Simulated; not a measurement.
## Pressure against volume in Nb5N

It was reached by relaxing an invented guess, and it needn't be the stable form of this composition.

Theory: DFT PBE, scalar-relativistic, plane waves, PAW. Settings of the last relaxation (6-atom cell): 420 eV, 14×14×14 k points, Gaussian smearing of 0.10 eV, no spin polarisation.

```
CELL_PARAMETERS angstrom
-1.62086 1.62086 9.12401
1.62086 -1.62086 9.12401
1.62086 1.62086 -9.12401
ATOMIC_POSITIONS crystal
Nb 0.88678 0.88678 0.00000
Nb 0.11322 0.11322 0.00000
Nb 0.50000 0.50000 0.00000
Nb 0.29549 0.29549 0.00000
Nb 0.70451 0.70451 0.00000
N 0.00000 0.00000 0.00000
```

The cell was set to several volumes, with shape and atoms relaxed at each where symmetry leaves them free. Pressure is positive in compression, and energies count from the lowest row. No row has a gap on its mesh.

| row | V (Å³/atom) | P (GPa) | ΔE (meV/atom) |
| --- | --- | --- | --- |
| 1 | 14.063 | 32.32 | 173.2 |
| 2 | 14.542 | 22.29 | 91.8 |
| 3 | 15.022 | ? | ? |
| 4 | 15.501 | 6.29 | 9.0 |
| 5 | 15.980 | -0.03 | 0.0 |
| 6 | 16.460 | -5.46 | 8.6 |
| 7 | 16.939 | -10.12 | 32.3 |
| 8 | 17.578 | -15.31 | 83.5 |

Question: Find B = −V·ΔP/ΔV from rows 4 and 6 and from rows 1 and 2, and from the two its slope B′ and its value B0 at zero pressure.

Answer: Rows 4 and 6 give −(15.501 + 16.460)/2 × (-5.46 − (6.29))/(16.460 − 15.501) = 195.8 GPa at a mean pressure of 0.42 GPa. Rows 1 and 2 give −(14.063 + 14.542)/2 × (22.29 − (32.32))/(14.542 − 14.063) = 299.5 GPa at a mean pressure of 27.30 GPa. So B′ = (299.5 − 195.8)/(27.30 − (0.42)) = 3.86 and B0 = 195.8 − 3.86 × (0.42) = 194.2 GPa. A third-order Birch–Murnaghan fit to all the energies gives B0 = 195.5 GPa and B′ = 4.1.

Question: Estimate the pressure and energy of row 3.

Answer: From row 5, V0 = 15.980 × (1 + (-0.03)/194.2) = 15.978 Å³/atom. Murnaghan's form P = (B0/B′)·[(V0/V)^B′ − 1] gives (194.2/3.86) × [(15.978/15.022)^3.86 − 1] = 13.53 GPa; the computed pressure is 13.68 GPa, so the estimate is off by -0.15 GPa. The work of compression from row 4, with the mean of the two pressures, gives ΔE = 9.0 + (13.53 + 6.29)/2 × (15.501 − 15.022)/160.2 × 1000 = 38.6 meV/atom (1 eV/Å³ = 160.2 GPa); the computed value is 38.4 meV/atom.

All volumes keep the k mesh of the relaxed cell. A later test with randomly moved atoms came back to the same energy, though modes that don't fit the test's cell weren't probed.

Nb5N stiffens steadily as it is compressed: the modulus rises from 195.8 GPa near equilibrium to 299.5 GPa between the two smallest volumes, while the pressure curve flattens on expansion. The close match between the modulus from pressures and that from the energy fit shows that the two sets of data are consistent.

The coordinates describe a bcc-like Nb framework with N in octahedral interstices, its axial Nb neighbours pushed outwards to lie farther away than in a regular bcc site. Resistance to compression therefore probably comes largely from the Nb d-band bonding, with N p–Nb d bonds adding stiffness locally. As the volume shrinks, short-range repulsion and the kinetic energy of the confined electrons grow faster than the bonding gain, which accounts for the asymmetry of the curve. The smooth course gives no hint of an abrupt structural change within the retained symmetry. A large bulk modulus alone doesn't establish high hardness, which also depends on resistance to shear and on plastic flow.

Wall time of the runs with 6 atoms in the input, where recorded: PBE cell relaxation (2 runs), 44 s to 4.6 min each; PBE fixed-volume relaxation (7 runs), 3.2 to 4.8 min each. They ran on one thread of Arm Neoverse V1. Launch command: `dft run input.yaml --threads 1 --pin off --max-ram 2560MiB --backend cpu --events-out ev --progress --plain --runs-dir out`. The times give a sense of scale, and aren't a controlled comparison. The hosts were shared with other jobs. The program was a development build.
